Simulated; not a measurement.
The calculation used DFT PBE, scalar-relativistic, plane waves, PAW. Settings: cutoff 420 eV, Γ-centred meshes spaced at most about 0.3 Å⁻¹, and about 0.25 Å⁻¹ or finer for metals (2π included), Gaussian smearing. No spin polarisation in the final relaxations.

Each of these unrelaxed guesses is relaxed in cell and atoms within its symmetry. A guess keeps its type if space group and coordination stay and the shape of the cell changes little (axis ratios within about 15 %, angles within 6°); the volume may change.

1. IrRu2

Space group P-3m1 (No. 164). a = 2.683 Å, b = 2.683 Å, c = 6.571 Å, α = 90.00°, β = 90.00°, γ = 120.00°
```tsv
atom	site	symmetry	x	y	z
Ru	2d	3m.	0.6667	0.3333	0.8333
Ir	1b	-3m.	0.0000	0.0000	0.5000
```

2. GePd3

Space group Fm-3m (No. 225). a = 6.238 Å, b = 6.238 Å, c = 6.238 Å, α = 90.00°, β = 90.00°, γ = 90.00°
| atom | site | symmetry | x | y | z |
| --- | --- | --- | --- | --- | --- |
| Ge | 4a | m-3m | 0.0000 | 0.0000 | 0.0000 |
| Pd | 8c | -43m | 0.2500 | 0.7500 | 0.7500 |
| Pd | 4b | m-3m | 0.5000 | 0.0000 | 0.0000 |

3. La2SnO

Space group P6_3/mmc (No. 194). a = 4.007 Å, b = 4.007 Å, c = 14.442 Å, α = 90.00°, β = 90.00°, γ = 120.00°
| atom | site | symmetry | x | y | z |
| --- | --- | --- | --- | --- | --- |
| La | 4f | 3m. | 0.3333 | 0.6667 | 0.1185 |
| Sn | 2b | -6m2 | 0.0000 | 0.0000 | 0.2500 |
| O | 2d | -6m2 | 0.3333 | 0.6667 | 0.7500 |

4. K4YSn

Space group P-3m1 (No. 164). a = 4.147 Å, b = 4.147 Å, c = 14.281 Å, α = 90.00°, β = 90.00°, γ = 120.00°
```
atom  site  symmetry       x       y       z
   K    2d       3m. 0.6667  0.3333  0.8898
   K    2d       3m. 0.6667  0.3333  0.3766
   Y    1b      -3m. 0.0000  0.0000  0.5000
  Sn    1a      -3m. 0.0000  0.0000  0.0000
```

5. Zn2Si3N

Space group P-3m1 (No. 164). a = 3.400 Å, b = 3.400 Å, c = 8.331 Å, α = 90.00°, β = 90.00°, γ = 120.00°
| atom | site | symmetry | x | y | z |
| --- | --- | --- | --- | --- | --- |
| Zn | 2d | 3m. | 0.3333 | 0.6667 | 0.6638 |
| Si | 2d | 3m. | 0.3333 | 0.6667 | 0.1732 |
| Si | 1b | -3m. | 0.0000 | 0.0000 | 0.5000 |
| N | 1a | -3m. | 0.0000 | 0.0000 | 0.0000 |

6. Hf4WF

Space group P6/mmm (No. 191). a = 3.681 Å, b = 3.681 Å, c = 7.841 Å, α = 90.00°, β = 90.00°, γ = 120.00°
```json
{"atom": "Hf", "site": "4h", "symmetry": "3m.", "x": "0.3333", "y": "0.6667", "z": "0.7431"}
{"atom": "W", "site": "1a", "symmetry": "6/mmm", "x": "0.0000", "y": "0.0000", "z": "0.0000"}
{"atom": "F", "site": "1b", "symmetry": "6/mmm", "x": "0.0000", "y": "0.0000", "z": "0.5000"}
```

Question: Which guesses survive the relaxation?

Answer: Guesses 1, 2 and 3 keep their type.

```csv
guess,kept,start group,end group,V start (Å³/atom),V end,"b/a and c/a, end over start",nearest neighbours start,nearest neighbours end
1,yes,P-3m1,P-3m1,13.7,14.0,"1.00, 1.00","Ir 12, Ru 12","Ir 12, Ru 12"
2,yes,Fm-3m,Fm-3m,15.2,15.2,"1.00, 1.00","Ge 8, Pd 8","Ge 8, Pd 8"
3,yes,P6_3/mmc,P6_3/mmc,25.1,27.8,"1.00, 1.08","La 6, O 3, Sn 3","La 6, O 3, Sn 3"
4,no,P-3m1,P-3m1,35.5,47.5,"1.00, 1.57","K 3, Sn 6, Y 6","K 9, Sn 12, Y 12"
5,no,P-3m1,P-3m1,13.9,13.2,"1.00, 1.71","N 6, Si 6, Zn 6","N 6, Si 3/12, Zn 12"
6,no,P6/mmm,P6/mmm,15.3,19.5,"1.00, 0.56","F 12, Hf 3, W 12","F 14, Hf 8, W 14"
```

Neighbours count within 15 % of an atom's shortest distance; end groups are read at 0.02 Å (0.05 Å in metals).

Spin–orbit coupling, which can matter for Hf, Ir and W, is left out. A magnetic state wasn't ruled out in cells without spin, among them La2SnO P6_3/mmc, K4YSn P-3m1, Hf4WF P6/mmm. Cells relaxed within their symmetry can be saddle points.

In counts of neighbours, a slash parts the counts of unlike sites.

Cost: 6 of the runs behind this (PBE cell relaxation; inputs of 3 to 8 atoms) needed 42 s to 8.8 min of wall time each (median 2.3 min), on one thread of various AMD EPYC and Arm Neoverse processors. Launch command: `dft run input.yaml --threads 1 --pin off --max-ram 2560MiB --backend cpu --events-out ev --progress --plain --runs-dir out`. The hosts were shared with other jobs. The program was a development build.
